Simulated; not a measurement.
Theory: DFT PBE, scalar-relativistic, plane waves, PAW. All cells share a 420 eV cutoff and Γ-centred k meshes spaced at most about 0.3 Å⁻¹ (about 0.25 or finer for metals, 2π included). No spin polarisation in the final relaxations.

These are static total energies at zero pressure. All come from trial cells, and lower structures may exist.

Task: These unrelaxed guesses for ZnGe2N are each relaxed within their symmetry. Order them by the energy at which they end, lowest first.
A.

```
CELL_PARAMETERS angstrom
3.34861 0.00000 0.00000
0.00000 3.34861 0.00000
0.00000 0.00000 5.71316
ATOMIC_POSITIONS crystal
Zn 0.00000 0.00000 0.00000
Ge 0.50000 0.50000 0.33711
Ge 0.50000 0.50000 0.66289
N 0.50000 0.50000 0.00000
```

B.

```
CELL_PARAMETERS angstrom
4.20184 0.00000 0.00000
-2.10092 3.63890 0.00000
0.00000 0.00000 4.05878
ATOMIC_POSITIONS crystal
Zn 0.00000 0.00000 0.25149
Ge 0.33333 0.66667 0.64929
Ge 0.66667 0.33333 0.64929
N 0.00000 0.00000 0.74176
```

C.

```
CELL_PARAMETERS angstrom
4.73303 0.00000 0.00000
-2.36651 4.09892 0.00000
0.00000 0.00000 5.96326
ATOMIC_POSITIONS crystal
Zn 0.00000 0.00000 0.00000
Ge 0.33333 0.66667 0.00000
Ge 0.66667 0.33333 0.00000
N 0.00000 0.00000 0.50000
```

D.

```
CELL_PARAMETERS angstrom
3.18378 0.00000 0.00000
0.00000 3.54688 0.00000
0.00000 0.00000 5.74672
ATOMIC_POSITIONS crystal
Zn 0.50000 0.50000 0.50000
Ge 0.50000 0.00000 0.24604
Ge 0.50000 0.00000 0.75396
N 0.00000 0.00000 0.00000
```

Result: D (ends in Pmmm, 0 meV/atom), A (ends in P4/mmm, 20 meV/atom), B (ends in P6/mmm, 0.35 eV/atom), C (ends in P6/mmm, 0.55 eV/atom). Even the lowest end lies +0.42 eV/atom against the elements.

No dispersion correction is applied, so the spacing and binding between layers, chains or molecules are poorly described (P6/mmm at 17.7 Å³/atom), and this can change margins and order among such cells. In Pmmm, P4/mmm, P6/mmm at 17.7 Å³/atom, P6/mmm at 18.6 Å³/atom an odd number of electrons in the primitive cell allows no gap without spin; a larger cell or a magnetic state could open one. Cells relaxed within their symmetry can be saddle points. Some structure types and database cells were kept out of the candidates from the start, so a known form may be missing.

Timing: 4 of the runs behind this (PBE cell relaxation; inputs of 4 atoms) took 81 s to 3 min of wall time each, on one thread of Arm Neoverse V2. Launch command: `dft run input.yaml --threads 1 --pin off --max-ram 2560MiB --backend cpu --events-out ev --progress --plain --runs-dir out`. The hosts were shared, and the program was a development build.
